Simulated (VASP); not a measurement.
Input of a VASP 6.6.1 run:

Contents of INCAR:

```
SYSTEM = HoTe
PREC     = Accurate       ! precision mode
ENCUT    = 520            ! plane-wave cutoff, eV
EDIFF    = 1E-7           ! SCF threshold, eV
ISMEAR   = 0              ! smearing method
SIGMA    = 0.05           ! smearing width, eV
LREAL    = .False.        ! projectors in reciprocal space
LASPH    = .True.         ! aspherical terms in the spheres
NELM     = 100            ! most SCF steps
ALGO     = Normal         ! electronic algorithm
ISIF     = 2              ! what is computed and relaxed
LWAVE    = .False.        ! write WAVECAR
LCHARG   = .True.         ! write CHGCAR
ISPIN    = 2              ! spin polarisation
MAGMOM   = 1.3 0          ! initial moments
LORBIT   = 11             ! projections on sites
LMAXMIX  = 6              ! l up to which the mixer works
LDAU     = .True.         ! DFT+U
LDAUTYPE = 2            
LDAUL    = 3 -1           ! shell
LDAUU    = 7 0            ! U, eV
LDAUJ    = 0 0          
LDAUPRINT= 1            
GGA      = CA             ! functional
LELF     = .True.         ! ELF
LVHAR    = .True.
```

File KPOINTS:

```
Automatic mesh
0
Gamma
  5 5 5
  0 0 0
```

File POSCAR:

```
HoTe
1.0
    0.0000000000      3.3553958400      3.3553958400
    3.3553958400      0.0000000000      3.3553958400
    3.3553958400      3.3553958400      0.0000000000
Ho Te
1 1
Direct
    0.0000000000      0.0000000000      0.0000000000
    0.2500000000      0.2500000000      0.2500000000
```

Potentials or basis: VASP PAW PBE potentials, release 64 (Ho, Te).

Command:

```sh
$ cat potpaw_PBE.64/Ho/POTCAR potpaw_PBE.64/Te/POTCAR > POTCAR
$ mpirun -np 1 vasp_std > vasp.out
```

Q: What does it give for the band gap on the k mesh?

A: 0.47 eV, indirect (least direct gap 0.51 eV).

Q: Estimate the net moment.

A: 3.00 μB per cell.

Q: Predict the pressure.

A: 4.9 GPa.

Q: Predict the site moments.

A: Ho +3.00; Te -0.01 μB.

Eigenvalues of the final occupation matrices:
| site | spin | trace | eigenvalues |
| --- | --- | --- | --- |
| site 1 f | 1 | 6.89 | 0.98 0.98 0.98 0.98 0.99 0.99 0.99 |
| site 1 f | 2 | 3.87 | 0.00 0.00 0.00 0.94 0.98 0.98 0.98 |

Caveat: the magnetic or orbital state may not be the lowest; the PAW data sets were made with another functional, which shifts forces and pressure a little; spin-orbit coupling is left out, which moves the levels of the heavy elements; an odd mesh through Γ misses points on the zone boundary, where band edges often lie.

Cost: the LDA+U single point behind this (2 atoms in its input) needed 2.6 min (wall time) on one MPI rank of Intel Xeon Platinum 8375C (Ice Lake). The host was shared with other jobs, which can slow a run.
